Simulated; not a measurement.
Structure search: one Al3BP4 candidate

The calculation used an electronic-structure code, DFT PBE, scalar-relativistic, plane waves, PAW. Cutoff 420 eV, Gaussian smearing, Γ-centred meshes. Cell and atoms relax first on a coarse mesh, the cell is then made exact in the group found at 0.06 to 0.08 Å, and last on a converged mesh; the steps can't lower the symmetry of their start. No spin polarisation.

This trial cell of Al3BP4 was written down by chemical analogy (R3m, No. 160). Its size is a guess.

```xyz
8
Lattice="1.8050 1.0421 11.7667 -1.8050 1.0421 11.7667 0.0000 -2.0842 11.7667" Properties=species:S:1:pos:R:3 pbc="T T T"
Al    0.0000    0.0000   26.4750
Al    0.0000    0.0000   17.6500
Al    0.0000    0.0000    8.8250
B     0.0000    0.0000    0.0000
P     0.0000    0.0000   33.2350
P     0.0000    0.0000   24.2688
P     0.0000    0.0000   15.4438
P     0.0000    0.0000    6.6188
```

Formation energies are uncorrected and refer to the elements' standard structures at the same level. The references include black phosphorus.

Question: Which structure results?

Answer: The symmetry stays R3m (No. 160). The volume per atom grows by 12.3 %, from 16.6 to 18.6 Å³. The shortest distance goes from 2.07 Å (B–P) to 1.97 Å (B–P). Conventional cell: a = 3.732 Å, c = 37.097 Å. Around Al on its first site lie 4 P at 2.33–2.38 Å; around Al on its second site lie 4 P at 2.33–2.37 Å; around Al on its third site lie 4 P at 2.33–2.37 Å; around B lie 1 P at 1.97 Å and 3 P at 2.24 Å; P on its first site has 1 B at 1.97 Å and 3 Al at 2.33 Å; 3 more sites not described.

```
Al B P
1.0
     1.86593    1.07729   12.36578
    -1.86593    1.07729   12.36578
     0.00000   -2.15459   12.36578
Al B P
3 1 4
Direct
  0.74602 0.74602 0.74602
  0.50034 0.50034 0.50034
  0.25466 0.25466 0.25466
  0.99855 0.99855 0.99855
  0.94531 0.94531 0.94531
  0.68178 0.68178 0.68178
  0.43649 0.43649 0.43649
  0.19084 0.19084 0.19084
```

Question: Give its energy and gap.

Answer: The formation energy is −0.379 eV/atom and the gap on the 12×12×12 mesh of the 8-atom cell is 1.11 eV.

The last run used Gaussian smearing of 0.02 eV. Kohn–Sham gaps at this level usually fall short of measured ones. The reference form of P is held partly by dispersion forces, which this level lacks. A structure relaxed within its symmetry needn't be a true minimum. Another cell of the same search, in Pmn2_1, lies 96 meV/atom lower, so this cell isn't the stable form at this level.

Timing: 3 of the runs behind this (PBE cell relaxation; inputs of 8 to 16 atoms) needed 26 s to 2.5 min of wall time each, on one thread of Intel Xeon 6975P-C (Granite Rapids). Launch command: `dft run input.yaml --threads 1 --pin off --max-ram 2560MiB --backend cpu --events-out ev --progress --plain --runs-dir out`. The hosts were shared, so the times are rough. The program was a development build.
